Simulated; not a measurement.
## Structure relaxation of Sc2Ru

These are results of DFT PBE, scalar-relativistic, plane waves, PAW, not measurements. Cutoff 420 eV, Γ-centred k mesh, Gaussian smearing, no spin polarisation in the final step.

The start puts Sc2Ru on the cubic Laves (C15) structure type (Fd-3m, No. 227), with Ru in place of Mg, Sc in place of Cu, at a guessed volume.

```yaml
crystal:
  lattice:
    - [0.00000, 3.73330, 3.73330]
    - [3.73330, 0.00000, 3.73330]
    - [3.73330, 3.73330, 0.00000]
  atoms:
    - { symbol: Sc, position: [0.62500, 0.62500, 0.62500] }
    - { symbol: Sc, position: [0.12500, 0.62500, 0.62500] }
    - { symbol: Sc, position: [0.62500, 0.62500, 0.12500] }
    - { symbol: Sc, position: [0.62500, 0.12500, 0.62500] }
    - { symbol: Ru, position: [0.00000, 0.00000, 0.00000] }
    - { symbol: Ru, position: [0.25000, 0.25000, 0.25000] }
```

Cell and atoms relax at zero pressure; the relaxation can't lower the symmetry of the start. After a coarse first stage the cell is made exact in the group found at 0.06 Å.

Formation energies are uncorrected and refer to the elements' standard structures at the same level.

(1) What does it relax into?

(2) What are its volume, energy, density and gap?

## Answers

(1) It keeps Fd-3m (No. 227). The result has the cubic Laves (C15) structure. Conventional cell: a = 7.654 Å. Sc is coordinated by 6 Sc at 2.71 Å and 6 Ru at 3.17 Å; Ru has 12 Sc at 3.17 Å and 4 Ru at 3.31 Å.

Space group Fd-3m:1 (No. 227). a = 7.654 Å, b = 7.654 Å, c = 7.654 Å, α = 90.00°, β = 90.00°, γ = 90.00°
| atom | site | symmetry | x | y | z |
| --- | --- | --- | --- | --- | --- |
| Sc | 16c | .-3m | 0.1250 | 0.1250 | 0.1250 |
| Ru | 8b | -43m | 0.0000 | 0.0000 | 0.5000 |

(2) The volume per atom is 18.69 Å³, the density is 5.66 g/cm³ and the energy over the elements is 0.53 eV/atom. The gap on the 8×8×8 mesh is 0 eV (a metal).

The final run used a 8×8×8 mesh on its 6-atom cell and 0.10 eV smearing. For metals, differences of a few meV/atom aren't resolved. A later test with randomly moved atoms lowered the energy by 715 meV/atom on a coarse mesh, so it isn't stable against such moves and is likely a saddle point held by symmetry.

Cost: 6 runs of about 15 core-minutes in all, on Arm Neoverse V2 (shared hosts).